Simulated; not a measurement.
One element of this relaxed crystal is hidden as X:

```
cell (Å)
  3.829 0.000 0.000
  0.000 3.829 0.000
  0.000 0.000 3.837
  La 0.5000 0.5000 0.5000
  X 0.0000 0.0000 0.0000
```

All-electron LAPW under PBE, scalar-relativistic and without spin polarisation, finds it within 0.01 GPa of zero pressure, with a formation energy of -0.26 eV/atom from the elements, no gap. The structure needn't be the ground state.

Question: Which element is X?

Answer: Ag, which makes the crystal LaAg. Other candidates weren't computed, and some may come near.

Cost: of two timed runs behind this (inputs of 2 atoms), the shorter took 9.5 s of wall time and the longer 45 s, on one thread of Arm Neoverse V2. The hosts were shared with other jobs. The program was a development build.
